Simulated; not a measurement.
Theory: DFT PBE, scalar-relativistic, plane waves, PAW. Settings: cutoff 420 eV, Γ-centred meshes spaced at most about 0.3 Å⁻¹, and about 0.25 Å⁻¹ or finer for metals (2π included), Gaussian smearing. No spin polarisation.

Energies over the elements count from the elements' standard structures at the same level (Cl₂ as a molecule), with no fitted energy shifts.

Temperature and zero-point effects are left out. The comparison covers the computed candidates alone. No dispersion correction is applied, so the spacing and binding between layers, chains or molecules are poorly described. These runs have no spin–orbit coupling, which can matter for Hf. An odd number of electrons in the primitive cell allows no gap without spin; a larger cell or a magnetic state could open one. The cell is a metal run without spin; a magnetic state may lie lower.

A search for Hf2Cl5 gave 4 distinct relaxed structures. Coordination counts Cl atoms around Hf (those within 1.25 times the shortest such distance or 1.15 times the sum of covalent radii, 1.27 where that leaves under three). Cells relaxed within their symmetry can be saddle points.

**Question.** Which structure of Hf2Cl5 came out lowest?

**Answer.** The one with space group C2/m (No. 12), reached from: Rb2Te5 type (C2/m). It has a = 7.430 Å, b = 13.624 Å, c = 4.349 Å, β = 107.0°, 30.1 Å³/atom, no gap on the mesh. Around Hf lie 7 Cl at 2.56–2.66 Å and 2 Hf at 2.95 Å; around Cl on a site of symmetry 2/m lie 2 Hf at 2.56 Å; around Cl on a site of symmetry 1 lie 3 Hf at 2.60–2.66 Å and 3 Cl at 3.07–3.11 Å. Its energy over the elements is −1.45 eV/atom. It lies below the elements, which doesn't yet make it stable against other compounds or structures. An observed structure of this formula, if there is one, may be missing.

```yaml
crystal:
  lattice:
    - [3.71508, -6.81190, 0.00000]
    - [3.71508, 6.81190, 0.00000]
    - [-1.27033, 0.00000, 4.15910]
  atoms:
    - { symbol: Hf, position: [0.36005, 0.36005, 0.18012] }
    - { symbol: Hf, position: [0.63995, 0.63995, 0.81988] }
    - { symbol: Cl, position: [0.00000, 0.00000, 0.00000] }
    - { symbol: Cl, position: [0.54346, 0.76873, 0.32787] }
    - { symbol: Cl, position: [0.23127, 0.45654, 0.67213] }
    - { symbol: Cl, position: [0.45654, 0.23127, 0.67213] }
    - { symbol: Cl, position: [0.76873, 0.54346, 0.32787] }
```

**Question.** How much higher is the C2/m structure with 25.8 Å³/atom and coordination Hf 8 (reached from: Mn2Au5 type (C2/m))?

**Answer.** 93 meV/atom. It has no gap on its mesh.

**Question.** How much higher is the Cmmm structure with 26.0 Å³/atom and coordination Hf 6 (reached from: a cell proposed by chemical analogy, changed on relaxing)?

**Answer.** 35 meV/atom. It has no gap on its mesh.

Some structure types and database cells were kept out of the candidates from the start, so a known form may be missing.
